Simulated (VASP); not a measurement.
# Si3H3C in VASP: further runs

One slab, Si3H3C, is run at these levels: RPBE, PBE, LDA; tasks: relaxation of the atoms.

Program: VASP 6.6.1. These are calculated values, not measurements. Logs are shortened: lines on timing, memory, paths and dates and some standing lists are left out, and cuts for length are marked.

## (1) Starting point

The cell holds a slab with vacuum, 14 atoms: a = 3.840 Å, b = 3.840 Å, c = 23.635 Å, α = 90.00°, β = 90.00°, γ = 120.00°.

The cell was built by a generator and needn't be a form met in nature.

## (2) Relaxation of the atoms, RPBE

File INCAR:

```
SYSTEM = Si3H3C
PREC = Accurate ; ENCUT = 520
EDIFF = 1E-6 ; ISMEAR = -1
SIGMA = 0.05 ; LREAL = .FALSE.
LASPH = .TRUE. ; NELM = 100
ALGO = Normal ; ISIF = 2
LWAVE = .FALSE. ; LCHARG = .FALSE.
GGA = RP ; IBRION = 2
NSW = 40 ; EDIFFG = -0.01
```

File KPOINTS:

```
Automatic mesh
0
G
  6 6 1
  0 0 0
```

File POSCAR:

```
Si3H3C
1.0
    3.8402970000      0.0000000000      0.0000000000
   -1.9201480000      3.3257950000      0.0000000000
    0.0000000000      0.0000000000     23.6350760000
Si C H
6 2 6
Direct
    0.0000000000      0.0000000000      0.3482970000
    0.6666670000      0.3333330000      0.3825930000
    0.6666670000      0.3333330000      0.4828900000
    0.3333330000      0.6666670000      0.5171100000
    0.3333330000      0.6666670000      0.6174070000
    0.0000000000      0.0000000000      0.6517030000
    0.0000000000      0.0000000000      0.7330620000
    0.0000000000      0.0000000000      0.2669380000
    0.2878861000      0.2346869100      0.7499700000
    0.7653131100      0.0531992200      0.7499700000
    0.9468008000      0.7121138700      0.7499700000
    0.0531992000      0.2878861300      0.2500300000
    0.7121139000      0.7653130900      0.2500300000
    0.2346868900      0.9468007800      0.2500300000
```

Potentials or basis: VASP PAW PBE potentials, release 64 (Si, C, H).

Launch:

```console
cat potpaw_PBE.64/Si/POTCAR potpaw_PBE.64/C/POTCAR potpaw_PBE.64/H/POTCAR > POTCAR
mpirun -np 8 vasp_std > vasp.out
```

OUTCAR:

```text
SYSTEM = Si3H3C
   PREC = Accurate
   ENCUT = 520
   EDIFF = 1E-6
   ISMEAR = -1
   LREAL = .FALSE.
   LASPH = .TRUE.
   NELM = 100
   ISIF = 2
   GGA = RP
   IBRION = 2
   NSW = 40
   EDIFFG = -0.01

 ion  position               nearest neighbor table
   1  0.000  0.000  0.348-   8 1.92   2 2.36   2 2.36   2 2.36
   2  0.667  0.333  0.383-   1 2.36   1 2.36   1 2.36   3 2.37
   3  0.667  0.333  0.483-   4 2.36   4 2.36   4 2.36   2 2.37
   4  0.333  0.667  0.517-   3 2.36   3 2.36   3 2.36   5 2.37
   5  0.333  0.667  0.617-   6 2.36   6 2.36   6 2.36   4 2.37
   6  0.000  0.000  0.652-   7 1.92   5 2.36   5 2.36   5 2.36
   7  0.000  0.000  0.733-  10 1.09  11 1.09   9 1.09   6 1.92
   8  0.000  0.000  0.267-  14 1.09  12 1.09  13 1.09   1 1.92
   9  0.288  0.235  0.750-   7 1.09
  10  0.765  0.053  0.750-   7 1.09
  11  0.947  0.712  0.750-   7 1.09
  12  0.053  0.288  0.250-   8 1.09
  13  0.712  0.765  0.250-   8 1.09
  14  0.235  0.947  0.250-   8 1.09

  LATTYP: Found a hexagonal cell.
 ALAT       =     3.8402970000
 C/A-ratio  =     6.1544916969

  Lattice vectors:

 A1 = (   3.8402970000,   0.0000000000,   0.0000000000)
 A2 = (  -1.9201480000,   3.3257950000,   0.0000000000)
 A3 = (   0.0000000000,   0.0000000000,  23.6350760000)

Analysis of symmetry for initial positions (statically):
=====================================================================
 Subroutine PRICEL returns:
 Original cell was already a primitive cell.

 Routine SETGRP: Setting up the symmetry group for a
 hexagonal supercell.

 Subroutine GETGRP returns: Found  6 space group operations
 (whereof  6 operations were pure point group operations)
 out of a pool of 24 trial point group operations.

The static configuration has the point symmetry S_6 .

Analysis of symmetry for dynamics (positions and initial velocities):
=====================================================================
 Subroutine PRICEL returns:
 Original cell was already a primitive cell.

 Routine SETGRP: Setting up the symmetry group for a
 hexagonal supercell.

 Subroutine GETGRP returns: Found  6 space group operations
 (whereof  6 operations were pure point group operations)
 out of a pool of 24 trial point group operations.

The dynamic configuration has the point symmetry S_6 .

 Subroutine INISYM returns: Found  6 space group operations
 (whereof  6 operations are pure point group operations),
 and found     1 'primitive' translations

----------------------------------------------------------------------------------------

                                     Primitive cell

  volume of cell :     301.8681

  direct lattice vectors                    reciprocal lattice vectors
     3.840297000  0.000000000  0.000000000     0.260396527  0.150339955  0.000000000
    -1.920148000  3.325795000  0.000000000     0.000000000  0.300679988  0.000000000
     0.000000000  0.000000000 23.635076000     0.000000000  0.000000000  0.042309997

  length of vectors
     3.840297000  3.840296958 23.635076000     0.300679984  0.300679988  0.042309997

  position of ions in fractional coordinates (direct lattice)
     0.000000000  0.000000000  0.348297000
     0.666667000  0.333333000  0.382593000
     0.666667000  0.333333000  0.482890000
     0.333333000  0.666667000  0.517110000
     0.333333000  0.666667000  0.617407000
     0.000000000  0.000000000  0.651703000
     0.000000000  0.000000000  0.733062000
     0.000000000  0.000000000  0.266938000
     0.287886100  0.234686910  0.749970000
     0.765313110  0.053199220  0.749970000
     0.946800800  0.712113870  0.749970000
     0.053199200  0.287886130  0.250030000
     0.712113900  0.765313090  0.250030000
     0.234686890  0.946800780  0.250030000

  ion indices of the primitive-cell ions
   primitive index   ion index
                 1           1
                 2           2
                 3           3
                 4           4
                 5           5
                 6           6
                 7           7
                 8           8
[... 47 lines left out ...]
 non-spin polarized calculation
  energy-cutoff  :      520.00
  volume of cell :      301.87
 maximum number of plane-waves:      8187
 NGX is ok and might be reduce to    30
   NGX = 15   NGY = 15   NGZ = 87

--------------------------------------- Ionic step        1  -------------------------------------------

 number of electron      38.0000000 magnetization

 Free energy of the ion-electron system (eV)
  ---------------------------------------------------
  ext. energy  EPLUGINS =         0.00000000
  ---------------------------------------------------
  free energy    TOTEN  =       -70.74445623 eV

  energy without entropy =      -70.74445397  energy(sigma->0) =      -70.74445510

------------------------ aborting loop because EDIFF is reached ----------------------------------------

  FORCE on cell =-STRESS in cart. coord.  units (eV):
  Direction    XX          YY          ZZ          XY          YZ          ZX
  --------------------------------------------------------------------------------------
  -------------------------------------------------------------------------------------
  Total        3.6547002      3.6547007      0.1617608      0.0000006      0.0000000      0.0000000
  in kB       19.3974682     19.3974710      0.8585517      0.0000031      0.0000000      0.0000000
  external PRESSURE =      13.2178303 kB  Pullay stress =       0.0000000 kB
[... 125 lines left out ...]
  FREE ENERGIE OF THE ION-ELECTRON SYSTEM (eV)
  ---------------------------------------------------
  free  energy   TOTEN  =       -70.7454073083 eV

  energy  without entropy=      -70.7454050540  energy(sigma->0) =      -70.74540618

[... ionic steps 4 to 18 ...]

--------------------------------------- Ionic step       19  -------------------------------------------

 number of electron      37.9999996 magnetization

------------------------ aborting loop because EDIFF is reached ----------------------------------------

  FORCE on cell =-STRESS in cart. coord.  units (eV):
  Direction    XX          YY          ZZ          XY          YZ          ZX
  --------------------------------------------------------------------------------------
  -------------------------------------------------------------------------------------
  Total        3.3395383      3.3395388     -0.1279444      0.0000005      0.0000000     -0.0000000
  in kB       17.7247336     17.7247362     -0.6790700      0.0000028      0.0000000     -0.0000000
  external PRESSURE =      11.5901333 kB  Pullay stress =       0.0000000 kB
[... 81 lines left out ...]
  energy  without entropy=      -70.7474450847  energy(sigma->0) =      -70.74744623

--------------------------------------- Ionic step       21  -------------------------------------------

 number of electron      37.9999997 magnetization

 Free energy of the ion-electron system (eV)
  ---------------------------------------------------
  ext. energy  EPLUGINS =         0.00000000
  ---------------------------------------------------
  free energy    TOTEN  =       -70.74745856 eV

  energy without entropy =      -70.74745627  energy(sigma->0) =      -70.74745742

 E-fermi :   1.4290     XC(G=0):  -5.6019

 val. band max:        0.8785904019   @ k =   0.0000   0.0000   0.0000
 cond. band min:       2.0051514132   @ k =   0.5000  -0.0000   0.0000
 fundamental gap:      1.1265610112
 Fermi energy:         1.4290152883

 k-point     1 :       0.0000    0.0000    0.0000
  band No.  band energies     occupation
      1     -12.8952      2.00000
      2     -12.8936      2.00000
      3     -10.5532      2.00000
      4      -9.7349      2.00000
      5      -8.9483      2.00000
      6      -5.3990      2.00000
[... 261 lines left out ...]
     30       7.1655      0.00000
     31       7.2920      0.00000
 [bands above 31 left out]

------------------------ aborting loop because EDIFF is reached ----------------------------------------

  FORCE on cell =-STRESS in cart. coord.  units (eV):
  Direction    XX          YY          ZZ          XY          YZ          ZX
  --------------------------------------------------------------------------------------
  -------------------------------------------------------------------------------------
  Total        3.3793677      3.3793682     -0.1961963      0.0000005      0.0000000      0.0000000
  in kB       17.9361297     17.9361323     -1.0413197      0.0000029      0.0000000      0.0000000
  external PRESSURE =      11.6103141 kB  Pullay stress =       0.0000000 kB
[... 29 lines left out ...]
  FREE ENERGIE OF THE ION-ELECTRON SYSTEM (eV)
  ---------------------------------------------------
  free  energy   TOTEN  =       -70.7474585630 eV

  energy  without entropy=      -70.7474562749  energy(sigma->0) =      -70.74745742

 reached required accuracy - stopping structural energy minimisation
```

It took 2.3 min on 8 MPI ranks of Intel Xeon Platinum 8488C (Sapphire Rapids), shared host; peak memory 0.19 GiB.

What came out:

| Item | Value |
| --- | --- |
| Free energy | -70.7475 eV |
| Energy gained by relaxing | 0.2 meV/atom |
| Ionic steps | 21 |
| Largest force after relaxing | 0.006 eV/Å |
| Band gap on the k mesh | 1.13 eV, indirect (least direct gap 1.73 eV) |

Forces on the atoms (eV/Å):
```
Si   0.000  0.000 -0.006
Si   0.000  0.000 -0.002
Si   0.000  0.000 -0.002
Si   0.000  0.000  0.002
Si   0.000  0.000  0.002
Si   0.000  0.000  0.006
C    0.000  0.000 -0.001
C    0.000  0.000  0.001
H   -0.003  0.003 -0.004
H   -0.001 -0.004 -0.004
H    0.004  0.001 -0.004
H   -0.004 -0.001  0.004
H    0.003 -0.003  0.004
H    0.001  0.004  0.004
```

The path:
| step | energy change (eV) | largest force (eV/Å) | pressure (GPa) |
| --- | --- | --- | --- |
| 1 | 0.0000 | 0.0676 | 1.32 |
| 2 | -0.0009 | 0.0281 | 1.22 |
| 3 | -0.0010 | 0.0311 | 1.21 |
| 4 | -0.0011 | 0.0201 | 1.22 |
| 5 | -0.0011 | 0.0203 | 1.22 |
| 6 | -0.0011 | 0.0169 | 1.21 |
| 7 | -0.0011 | 0.0145 | 1.21 |
| 8 | -0.0012 | 0.0149 | 1.21 |
| 9 | -0.0014 | 0.0254 | 1.21 |
| 10 | -0.0015 | 0.0598 | 1.21 |
| 11 | -0.0016 | 0.0585 | 1.21 |
| 12 | -0.0016 | 0.0547 | 1.21 |
| 13 | -0.0018 | 0.0514 | 1.21 |
| 14 | -0.0020 | 0.0529 | 1.19 |
| 15 | -0.0023 | 0.0558 | 1.17 |
| 16 | -0.0025 | 0.0405 | 1.17 |
| 17 | -0.0027 | 0.0467 | 1.19 |
| 18 | -0.0029 | 0.0334 | 1.17 |
| 19 | -0.0029 | 0.0288 | 1.16 |
| 20 | -0.0030 | 0.0104 | 1.16 |
| 21 | -0.0030 | 0.0059 | 1.16 |

Final structure:
```cif
data_structure
_symmetry_space_group_name_H-M 'P 1'
_symmetry_Int_Tables_number 1
_cell_length_a 3.8403
_cell_length_b 3.8403
_cell_length_c 23.6351
_cell_angle_alpha 90.000
_cell_angle_beta 90.000
_cell_angle_gamma 120.000
_cell_volume 301.87
loop_
_atom_site_label
_atom_site_type_symbol
_atom_site_fract_x
_atom_site_fract_y
_atom_site_fract_z
_atom_site_occupancy
Si1 Si 0.00000 0.00000 0.34813 1
Si2 Si 0.66667 0.33333 0.38255 1
Si3 Si 0.66667 0.33333 0.48290 1
Si4 Si 0.33333 0.66667 0.51710 1
Si5 Si 0.33333 0.66667 0.61745 1
Si6 Si 0.00000 0.00000 0.65187 1
C1 C 0.00000 0.00000 0.73349 1
C2 C 0.00000 0.00000 0.26651 1
H1 H 0.28462 0.24306 0.75020 1
H2 H 0.75694 0.04157 0.75020 1
H3 H 0.95843 0.71538 0.75020 1
H4 H 0.04157 0.28462 0.24980 1
H5 H 0.71538 0.75694 0.24980 1
H6 H 0.24306 0.95843 0.24980 1
```

Caveat: the PAW data sets were made with another functional, which shifts forces and pressure a little. A hybrid or GW would open this gap; RPBE tends to underestimate it.

## (3) Relaxation of the atoms, PBE

File INCAR:

```
SYSTEM = Si3H3C
PREC = Accurate ; ENCUT = 520
EDIFF = 1E-6 ; ISMEAR = -1
SIGMA = 0.05 ; LREAL = .False.
LASPH = .True. ; NELM = 80
ALGO = Normal ; ISIF = 2
LWAVE = .False. ; LCHARG = .False.
GGA = PE ; IBRION = 2
NSW = 60 ; EDIFFG = -0.02
```

File KPOINTS:

```
Automatic mesh
0
Gamma
  6 6 1
  0 0 0
```

File POSCAR:

```
Si3H3C
1.0
    3.8402970000      0.0000000000      0.0000000000
   -1.9201480000      3.3257950000      0.0000000000
    0.0000000000      0.0000000000     23.6350760000
Si C H
6 2 6
Direct
    0.0000000000      0.0000000000      0.3496660000
    0.6666670000      0.3333330000      0.3833440000
    0.6666670000      0.3333330000      0.4831580000
    0.3333330000      0.6666670000      0.5168420000
    0.3333330000      0.6666670000      0.6166560000
    0.0000000000      0.0000000000      0.6503350000
    0.0000000000      0.0000000000      0.7312120000
    0.0000000000      0.0000000000      0.2687880000
    0.2887551100      0.2353958700      0.7479600000
    0.7646048900      0.0533604100      0.7479600000
    0.9466396000      0.7112444600      0.7479600000
    0.0533592600      0.2887551400      0.2520400000
    0.7112448900      0.7646041300      0.2520400000
    0.2353951100      0.9466395900      0.2520400000
```

Potentials or basis: VASP PAW PBE potentials, release 64 (Si, C, H).

Launch:

```console
cat potpaw_PBE.64/Si/POTCAR potpaw_PBE.64/C/POTCAR potpaw_PBE.64/H/POTCAR > POTCAR
mpirun -np 8 vasp_std > vasp.out
```

It took 27 s on 8 MPI ranks of Intel Xeon Platinum 8559C (Emerald Rapids), shared host; peak memory 0.19 GiB.

It converged, with:

```yaml
Free_energy: -72.7254 eV
Energy_gained_by_relaxing: 0.1 meV/atom
Ionic_steps: 4
Largest_force_after_relaxing: 0.009 eV/Å
Band_gap_on_the_k_mesh: 1.04 eV, indirect (least direct gap 1.64 eV)
```

Forces in eV/Å, atoms in the order of the input:
```
Si   0.000  0.000 -0.006
Si   0.000  0.000 -0.004
Si   0.000  0.000  0.005
Si   0.000  0.000 -0.005
Si   0.000  0.000  0.004
Si   0.000  0.000  0.006
C    0.000  0.000  0.002
C    0.000  0.000 -0.002
H   -0.005  0.004  0.007
H   -0.001 -0.006  0.007
H    0.006  0.002  0.007
H   -0.006 -0.002 -0.007
H    0.005 -0.004 -0.007
H    0.001  0.006 -0.007
```

Step by step:
```tsv
step	energy change (eV)	largest force (eV/Å)	pressure (GPa)
1	0.0000	0.0600	0.83
2	-0.0007	0.0244	0.75
3	-0.0007	0.0292	0.74
4	-0.0008	0.0091	0.74
```

Final structure:
```cif
data_structure
_symmetry_space_group_name_H-M 'P 1'
_symmetry_Int_Tables_number 1
_cell_length_a 3.8403
_cell_length_b 3.8403
_cell_length_c 23.6351
_cell_angle_alpha 90.000
_cell_angle_beta 90.000
_cell_angle_gamma 120.000
_cell_volume 301.87
loop_
_atom_site_label
_atom_site_type_symbol
_atom_site_fract_x
_atom_site_fract_y
_atom_site_fract_z
_atom_site_occupancy
Si1 Si 0.00000 0.00000 0.34968 1
Si2 Si 0.66667 0.33333 0.38346 1
Si3 Si 0.66667 0.33333 0.48320 1
Si4 Si 0.33333 0.66667 0.51680 1
Si5 Si 0.33333 0.66667 0.61654 1
Si6 Si 0.00000 0.00000 0.65033 1
C1 C 0.00000 0.00000 0.73138 1
C2 C 0.00000 0.00000 0.26862 1
H1 H 0.28945 0.23614 0.74798 1
H2 H 0.76386 0.05332 0.74798 1
H3 H 0.94668 0.71055 0.74798 1
H4 H 0.05331 0.28945 0.25202 1
H5 H 0.71055 0.76386 0.25202 1
H6 H 0.23614 0.94668 0.25202 1
```

Levels at points of the mesh, in eV from the valence-band top:
```
           k point  band 15  band 16  band 17  band 18  band 19  band 20  band 21  band 22  band 23  band 24
(0.00, 0.00, 0.00)    -0.88    -0.42    -0.42     0.00     0.00     1.64     1.94     2.21     3.08     3.08
(0.50, 0.00, 0.00)    -2.96    -2.45    -1.91    -1.82    -1.26     1.04     1.62     1.79     2.11     3.06
```

As with any semilocal functional, this PBE gap is likely too small.

## (4) Relaxation of the atoms, LDA

File INCAR:

```
SYSTEM = Si3H3C
PREC     = Accurate       ! precision mode
ENCUT    = 520            ! plane-wave cutoff, eV
EDIFF    = 1E-6           ! SCF threshold, eV
ISMEAR   = -1             ! smearing method
SIGMA    = 0.05           ! smearing width, eV
LREAL    = .False.        ! projectors in reciprocal space
LASPH    = .True.         ! aspherical terms in the spheres
NELM     = 80             ! most SCF steps
ALGO     = Normal         ! electronic algorithm
ISIF     = 2              ! what is computed and relaxed
LWAVE    = .False.        ! write WAVECAR
LCHARG   = .False.        ! write CHGCAR
GGA      = CA             ! functional
IBRION   = 2              ! ionic algorithm
NSW      = 60             ! ionic steps
EDIFFG   = -0.02          ! ionic threshold
```

KPOINTS is that of step 3.

File POSCAR:

```
Si3H3C
1.0
    3.8402970000      0.0000000000      0.0000000000
   -1.9201480000      3.3257950000      0.0000000000
    0.0000000000      0.0000000000     23.6350760000
Si C H
6 2 6
Direct
    0.0000000000      0.0000000000      0.3522200000
    0.6666670000      0.3333330000      0.3848590000
    0.6666670000      0.3333330000      0.4837410000
    0.3333330000      0.6666670000      0.5162590000
    0.3333330000      0.6666670000      0.6151410000
    0.0000000000      0.0000000000      0.6477800000
    0.0000000000      0.0000000000      0.7276940000
    0.0000000000      0.0000000000      0.2723060000
    0.2907247100      0.2370015000      0.7444730000
    0.7629981200      0.0537239800      0.7444730000
    0.9462756400      0.7092748600      0.7444730000
    0.0537243600      0.2907251400      0.2555270000
    0.7092741500      0.7629981000      0.2555270000
    0.2370018800      0.9462760200      0.2555270000
```

Potentials or basis: VASP PAW LDA potentials, release 64 (Si, C, H).

Launch:

```console
cat potpaw_LDA.64/Si/POTCAR potpaw_LDA.64/C/POTCAR potpaw_LDA.64/H/POTCAR > POTCAR
mpirun -np 8 vasp_std > vasp.out
```

Run time: 24 s. Hardware: 8 MPI ranks of AMD EPYC 9R45 (Zen 5), shared host; peak memory 0.15 GiB.

Results (log left out):

| Property | Result |
| --- | --- |
| Free energy | -77.8917 eV |
| Energy gained by relaxing | 0.1 meV/atom |
| Ionic steps | 5 |
| Largest force after relaxing | 0.016 eV/Å |
| Band gap on the k mesh | 0.88 eV, indirect (least direct gap 1.48 eV) |

Forces in eV/Å, atoms in the order of the input:
```
Si   0.000  0.000 -0.006
Si   0.000  0.000  0.001
Si   0.000  0.000  0.011
Si   0.000  0.000 -0.011
Si   0.000  0.000 -0.001
Si   0.000  0.000  0.006
C    0.000  0.000  0.016
C    0.000  0.000 -0.016
H   -0.003 -0.006 -0.003
H    0.007  0.001 -0.003
H   -0.004  0.005 -0.003
H    0.004 -0.005  0.003
H    0.003  0.006  0.003
H   -0.007 -0.001  0.003
```

Step by step:
```
step  energy change (eV)  largest force (eV/Å)  pressure (GPa)
   1              0.0000                0.0686           -0.30
   2             -0.0007                0.0315           -0.38
   3             -0.0007                0.0315           -0.37
   4             -0.0008                0.0273           -0.40
   5             -0.0008                0.0163           -0.39
```

Final structure:
```
Si C H
1.0
     3.84030    0.00000    0.00000
    -1.92015    3.32579    0.00000
     0.00000    0.00000   23.63508
Si C H
6 2 6
Direct
  0.00000 0.00000 0.35226
  0.66667 0.33333 0.38498
  0.66667 0.33333 0.48373
  0.33333 0.66667 0.51627
  0.33333 0.66667 0.61502
  0.00000 0.00000 0.64774
  0.00000 0.00000 0.72783
  0.00000 0.00000 0.27217
  0.29153 0.23760 0.74447
  0.76240 0.05393 0.74447
  0.94607 0.70847 0.74447
  0.05393 0.29153 0.25553
  0.70846 0.76240 0.25553
  0.23760 0.94607 0.25553
```

Levels at points of the mesh, in eV from the valence-band top:
```
           k point  band 17  band 18  band 19  band 20  band 21  band 22
(0.00, 0.00, 0.00)    -0.43     0.00     0.00     1.48     1.77     2.14
(0.50, 0.00, 0.00)    -1.85    -1.83    -1.24     0.88     1.48     1.81
```

## (5) Summary

| level | potentials or basis | gap on the mesh (eV) | largest force (eV/Å) |
| --- | --- | --- | --- |
| RPBE | VASP PAW PBE potentials, release 64 (Si, C, H) | 1.13 | 0.01 |
| PBE | VASP PAW PBE potentials, release 64 (Si, C, H) | 1.04 | 0.01 |
| LDA | VASP PAW LDA potentials, release 64 (Si, C, H) | 0.88 | 0.02 |

Alike in all rows: task relaxation of the atoms; no spin polarisation; cell atoms relaxed; k mesh 6 × 6 × 1; cutoff (eV) 520; smearing fermi-dirac 0.05 eV.

Caveats: the PAW data sets were made with another functional, which shifts forces and pressure a little (some runs).

Total energies depend on the potentials used, so only differences within one code and one set of settings carry meaning.
